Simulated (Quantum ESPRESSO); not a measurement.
SnSe, 2 atoms in the cell. The structure is cubic, space group F-43m (No. 216). Conventional cell: a = 6.782 Å, b = 6.782 Å, c = 6.782 Å, α = 90.00°, β = 90.00°, γ = 90.00°. Sn (site symmetry -43m) has 4 Se at 2.94 Å as nearest neighbours. Around Se (site symmetry -43m) lie 4 Sn at 2.94 Å. The cell was built by a generator and needn't be a form met in nature.

```yaml
Program: Quantum ESPRESSO 7.5
Task: single point
Functional: HSE06
Potentials_or_basis: SG15 PBE 1.2
Cutoff: 952 eV
Density_cutoff: 3810 eV
k_mesh: 4 × 4 × 4
Occupations: fermi-dirac, width 0.05 eV
Spin: no spin polarisation
q_mesh_for_exact_exchange: 4 × 4 × 4
Cutoff_for_exact_exchange: 1904.8 eV
Mixing_beta: 0.5
Most_SCF_iterations: 120
SCF_threshold: 1e-07 Ry
```

Potentials or basis: SG15 PBE 1.2.

Command:

```sh
$ OMP_NUM_THREADS=1 mpirun -n 2 pw.x -nk 2 -in pw.in > pw.out
```

Hardware: 2 MPI ranks on Arm Neoverse V1, on a shared host.

**Question.** How long does it take, and how much memory?

**Answer.** Run time: 7.3 min on 2 MPI ranks on Arm Neoverse V1, on a shared host, peak memory 1.6 GiB a rank. Counts: scf iterations 14, k pools 2, bands 15, k points 8, g dense 41655.
